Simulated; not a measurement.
## AlGaAs₂, before and after

The cell of AlGaAs₂ is invented: random cell by space group and Wyckoff sites (P6/mmm, No. 191). Lengths were set from tabulated atomic sizes, so they are only a guess.

start.cif

```cif
data_structure
_symmetry_space_group_name_H-M 'P 1'
_symmetry_Int_Tables_number 1
_cell_length_a 3.8658
_cell_length_b 3.8658
_cell_length_c 6.6475
_cell_angle_alpha 90.000
_cell_angle_beta 90.000
_cell_angle_gamma 120.000
_cell_volume 86.04
loop_
_atom_site_label
_atom_site_type_symbol
_atom_site_fract_x
_atom_site_fract_y
_atom_site_fract_z
_atom_site_occupancy
Al1 Al 0.00000 0.00000 0.50000 1
Ga1 Ga 0.00000 0.00000 0.00000 1
As1 As 0.00000 0.00000 0.75341 1
As2 As 0.00000 0.00000 0.24659 1
```

Computed with DFT PBE, scalar-relativistic, plane waves, PAW. Cutoff 420 eV, Gaussian smearing, Γ-centred meshes. Cell and atoms relax first on a coarse mesh and then on a finer one. In between, the cell is made exact in the group found at 0.06 Å. In metals the finer mesh still leaves noise of several meV/atom or more. The steps can't lower the symmetry of their start. No spin polarisation.

end.cif

```cif
data_structure
_symmetry_space_group_name_H-M 'P 1'
_symmetry_Int_Tables_number 1
_cell_length_a 2.8540
_cell_length_b 2.8540
_cell_length_c 10.7468
_cell_angle_alpha 90.000
_cell_angle_beta 90.000
_cell_angle_gamma 120.000
_cell_volume 75.81
loop_
_atom_site_label
_atom_site_type_symbol
_atom_site_fract_x
_atom_site_fract_y
_atom_site_fract_z
_atom_site_occupancy
Al1 Al 0.00000 0.00000 0.50000 1
Ga1 Ga 0.00000 0.00000 0.00000 1
As1 As 0.00000 0.00000 0.74763 1
As2 As 0.00000 0.00000 0.25237 1
```

The symmetry stays P6/mmm (No. 191). The volume per atom shrinks by 11.9 %, from 21.5 to 19.0 Å³. The shortest distance goes from 1.64 Å (Ga–As) to 2.66 Å (Al–As). The ratio c/a of the conventional cell changes by a factor of 2.19. The energy falls by about 6.4 eV/atom (the start's value is from the coarse mesh).

```
Volume per atom                            : 18.95 Å³
Density                                    : 5.40 g/cm³
Energy over the elements                   : +0.09 eV/atom
Gap on the 18×18×6 mesh of the 4-atom cell : 0 eV (a metal)
```

Formation energies are uncorrected and refer to the elements' standard structures at the same level. A positive value: parting into the elements would lower its energy.

The last run used Gaussian smearing of 0.10 eV. The reference form of As is held partly by dispersion forces, which this level lacks. A later test with randomly moved atoms led to a structure 37 meV/atom lower, so this end is a saddle point or a shallow minimum. In all, the 3 runs took 77 s on 1 thread of Intel(R) Xeon(R) Platinum 8559C (Emerald Rapids), with other jobs on the host.
